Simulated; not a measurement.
Input

```yaml
crystal:
  lattice:
    - [14.0, 0.0, 0.0]
    - [0.0, 14.4, 0.0]
    - [0.0, 0.0, 14.8]
  atoms:
    - { symbol: Mo, position: [0.5, 0.5, 0.5], spin: 8.0 }
  symmetry: { detect: false, time_reversal: true }
hamiltonian:
  xc: r2scan
  pseudopotentials:
    kind: paw
    paw:
      Mo: "pseudopotentials/Mo.paw"
basis:
  ecutwfc: 500
  fft_grid_basis: typed
kpoints:
  mp_grid: { grid: [1, 1, 1], shift: [0, 0, 0] }
magnetization:
  spin_polarized: true
scf:
  occupations: { method: fermi_dirac, width: 0.01 }
output:
  write_density: true
  write_potential: true
  elf: true
  volumetric_format: npy
```

Terminal output

```
Warning: where an SCF of this run starts from atoms to list the orders of its open shells, Mo (site 0, from 0) starts with 5.00 μB on its 4d shell and 1.00 μB on its 5s shell, in the place of the 8.00 μB that the deck gives it: its open shells can hold no more by Hund's first rule. To start from spheres of the given moment, type scf.initial_density.shell_occupations: []
Engine: dft, aarch64-unknown-linux-gnu
Pseudopotentials: kind: paw
Pseudopotential: Mo, paw, valence charge 14, recommended cutoff 500 eV (meta_gga) 
Functional definition: r2SCAN
  parameter k0 = 0.174
  parameter k1 = 0.065
  parameter a1 = 4.9479
  exchange = r2scan_x(k0 = k0, k1 = k1, a1 = a1)
  correlation = r2scan_c
Crystal: 1 atoms, lattice volume = 2983.680 Å³
Basis set: ecut = 500 eV, 75747 PW (Γ), exchange–correlation on 432×432×432 points (64 copies of the dense FFT grid, shifted against one another)
Bands: 15, of which v1, the nominal top of the filled ones, is band 7 counted from 1 (6 counted from 0)
Symmetry: 1 space group operations
k-points: 1
Non-local potential: Mo, projectors of the file, l = 0: 3, l = 1: 2, l = 2: 2, l = 3: 1
PAW form: soft (Blöchl's): semilocal exchange-correlation on the pseudo side does not see the compensation charge
PAW frozen core: Mo, regenerated for the run's functional (the file was generated under x = pbe(κ = 0.804, μ = 0.2195149727645171), c = pbe(β = 0.06672455060314922))
PAW one-centre angular grid: Mo, 590 points (default); XC on 160 Gauss nodes
Initial density: superposition of atomic densities (neutral atoms: chi_scale 0, normalization atom)
Starting moments: Σ|m| = 8 μB on 1 of 1 site
Initial wavefunctions: pseudopotential atomic-orbital guess
Functional: x = r2scan, c = r2scan; τ floored in thin density (d = 2e-4 eV/Å³)
iter 1 solved again at ethr=8.03e-4 eV; its pass at ethr=3.10e-3 eV (dr2=1.12e-1 eV) is discarded
SCF iter   1: F=—  HF=-4961.974752 eV  |F-HF|=—  |Δ(HF+E_count)|=         —  Δρ=8.54e-4 (↑8.54e-4 ↓4.29e-4)  dr2=7.31e-2  dr2_τ=1.75e-3  dr2_m=6.10e-3  M=6.000 μB ∫|m|=6.006 μB  β_m=1.00  ethr=8.03e-4  ⟨swp⟩=2.0  Hψ=258  notcnv=0
Mixer restart at iter 1: flushing history
eigensolver tolerance schedule: the retry pair's looser diagonalisation over-reported the residual by 0.54 of it (diagonalisation noise at 0.23 of the residual, at the tolerance the schedule requests for it); recorded, not acted on — ethr = c·dr2/N_el stays at c = 1.0e-1
spin=Collinear: Resta preconditioning applied to the charge; magnetization (m = ρ↑ − ρ↓) channel mixes plain (no charge-response kernel on spin).
SCF iter   2: F=—  HF=-4961.928611 eV  |F-HF|=—  |Δ(HF+E_count)|=         —  Δρ=4.92e-4 (↑4.92e-4 ↓3.65e-4)  dr2=4.29e-2  dr2_τ=5.14e-4  dr2_m=1.31e-3  M=6.000 μB ∫|m|=6.006 μB  β_m=1.00  ethr=5.22e-4  ⟨swp⟩=4.0  Hψ=87  notcnv=0
...
iteration 11: the least curvature of the free energy that was read at this close is 0.635 (0.808 in the run's own bands): not negative
WARN: The output density's exchange-correlation potential varies sharply where the density is thin. Do not read a vacuum level from v_tot or v_xc, or from such a field of the output density. On a cell that repeats whose density bears no net charge and no dipole along the vacuum's axis use v_es (v_loc + v_h of the components); under efield.dipole_correction with no amplitude use v_es + v_field, which holds any external_charges[].barrier, or the levels of the report's work_function block, which leave it out; under a non-zero efield.amplitude the vacuum is tilted and has no level; on a cell that repeats and bears such a dipole with no correction it is tilted too, and efield.dipole_correction with no amplitude gives each side of its ramp a level where efield: is served; in a cell that repeats whose density bears a net charge (total_charge, or a fill off its count) it is curved and has none; of a slab under crystal.periodic whose density bears no net charge use v_es, which has a level on each side, short of where the two are joined; of another it falls or rises all the way out and has none; of a slab beside external_charges read slab_vacuum_level instead, which it has where they leave it neutral. The grid or the basis barely resolves most such structure, and the values can differ between equally converged runs; as a rule a tighter scf.convergence.dr2_threshold does not remove it. Where the density itself ripples (under the LDA too) a higher basis.ecutwfc lessens it. The files hold the spikes' plane waves up to the density's cutoff. Files: v_tot_of_output_density and the like, and their columns of v_z.tsv (output.write_potential); v_xc_of_output_density and the like, and their columns of v_comp_z.tsv (output.write_potential_components). Measured: with its Gaussian average of σ = 0.25 Å subtracted twice, the exchange-correlation potential is over 0.1 eV at 43549 of the grid points where the equally averaged density (valence and model cores) is under 1e-3 e/Å³, and 1.62 eV at the most among them, at an averaged density of 5.9e-8 e/Å³. The input density's (outcome.potential() and, of a run that writes arrays, v_tot and v_xc) is over 0.1 eV, so measured, at 43537 points of its own thin density, 1.52 eV at the most. See output.write_potential in the manual, Limitations
this state was not tested for a lower state beside it, because the mixer in use, unlike msr1, does not test its closes by its own steps (another_mixer; see scf.mixing.algorithm and scf.lower_state_search)
SCF converged after 11 iterations
an eigenvalue changed by more than its tolerance at an iteration that met the thresholds in force, so the SCF went on 2 times, its first undamped step at iteration 10: the last check found none over its tolerance
Magnetization: 6.0000 μB (10.0000 up, 4.0000 down)
Absolute magnetization: 6.0056 μB (∫|ρ↑−ρ↓|, with the PAW one-centre terms)
Spin contamination: 0.0016 ħ² per cell (⟨S²⟩ above its minimum at these occupations)
Per-site moments (μB) at R_I (Å): [(5.99993614555878, 5.775)]
Free energy (F): -4961.967693 eV
Harris-Foulkes:  -4961.967693 eV  (|F-HF|=8.19e-11)
Internal energy: -4961.967693 eV  (E = F + TS)
E sigma→0 (E₀):  -4961.967693 eV
Fermi energy:    -2.822306 eV
--- Per-component energies (eV) ---
  E_band       = -388.527332
  E_kinetic    = 441.342549
  E_local      = -3164.886771  (includes V_loc(G=0)·N_el)
  E_nonlocal   = 151.822024
  E_hartree    = 1284.210167
  E_xc         = -175.045156
  E_vxc        = -255.327293  (∫ρ·V_xc dr)
  E_paw        = -3221.287609  (= ΣΔE_a)
  E_vpaw       = -150.267345  (= ΣTr[D̂ρ^β])
  E_aug_tail   = 0.000004  (compensation charges beyond the density's cutoff)
  E_vtau       = 20.369919  (kinetic-family band-sum trace: ∫τ·v_τ [+ j·A + Jᵃ·Aᵃ] dr)
  E_ewald      = -277.901696
  E_core_change = -0.221204  (= ΣΔE_core)
  E_smearing   = -0.000000  (= −TS)
  E_closure    = 0.000000  (closes the sum)
  Σ components = -4961.967693   (vs F -4961.967693, Δ=0.00e0)
--- Band table (eV) ---
  k-point 0 ↑: bands = ["-66.6462", "-40.3084", "-40.3084", "-40.3084", "-4.7407", "-4.6755", "-4.6755", "-4.6755", "-4.6755", "-4.6755", "-0.9752", "-0.9743", "-0.9731", "0.0977", "0.7344"]
  k-point 0 ↓: bands = ["-63.3518", "-36.4953", "-36.4953", "-36.4953", "-0.6406", "0.2250", "0.2251", "0.2295", "0.2297", "0.2298", "0.2881", "0.6690", "0.6979", "0.7291", "0.8458"]
```

Command:

```sh
dft run input.yaml --threads 4 --pin off --max-ram 8192MiB --backend cpu --events-out ev --progress --plain --runs-dir out
```

On 4 threads of Arm Neoverse V1 (shared host) this took about 580 s of wall time and 2300 s of CPU time, with 5.7 GiB at the peak.
